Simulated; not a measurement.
All numbers below come from DFT PBE, scalar-relativistic, plane waves, PAW. All cells share a 420 eV cutoff and Γ-centred k meshes spaced at most about 0.3 Å⁻¹ (about 0.25 or finer for metals, 2π included). No spin polarisation.

Temperature and zero-point effects are left out.

Two relaxed structures of Si4Sn:

A.

```
Si Sn
1.0
     1.88273    1.08699    7.77596
    -1.88273    1.08699    7.77596
     0.00000   -2.17399    7.77596
Si Sn
4 1
Direct
  0.41724 0.41724 0.41724
  0.58276 0.58276 0.58276
  0.20389 0.20389 0.20389
  0.79611 0.79611 0.79611
  0.00000 0.00000 0.00000
```

B.

```
Si Sn
1.0
     3.82229   -4.10931    0.00000
     3.82229    4.10931    0.00000
     0.00000    0.00000    3.29434
Si Sn
4 1
Direct
  0.84293 0.15707 0.50000
  0.18503 0.18503 0.00000
  0.81497 0.81497 0.00000
  0.15707 0.84293 0.50000
  0.50000 0.50000 0.50000
```

Question: Which would you expect to be lower, and how large is the difference?

Answer: A is lower, by 158 meV/atom. A has space group R-3m (No. 166), 19.1 Å³/atom and no gap on its mesh; B has space group Cmmm (No. 65), 20.7 Å³/atom and no gap. The denser one is the lower, and pressure would at first widen the difference. Even the lower one lies +0.32 eV/atom against the reference forms of the elements (uncorrected), so neither is stable at this level. In A, around Si on its first site lie 3 Si at 2.42 Å and 3 Sn at 2.93 Å; Si on its second site has 3 Si at 2.42 Å and 3 Si at 2.78 Å; Sn is surrounded by 6 Si at 2.93 Å. In B, around Si on a site of symmetry m2m lie 5 Si at 2.53–2.58 Å, 1 Sn at 2.82 Å and 2 Si at 3.29 Å; around Si on a site of symmetry 2mm lie 4 Si at 2.53 Å, 1 Si at 2.83 Å, 2 Sn at 2.92 Å and 2 Si at 3.29 Å; around Sn lie 6 Si at 2.82–2.92 Å and 2 Sn at 3.29 Å. Both come from invented guesses. Shaken at random and relaxed again, A falls into a cell with space group R-3m (No. 166), 121 meV/atom lower and the lowest form computed, so it is a saddle point or a shallow minimum.

Cells without such a test can be saddle points. Some structure types and database cells were kept out of the candidates from the start, so a known form may be missing.
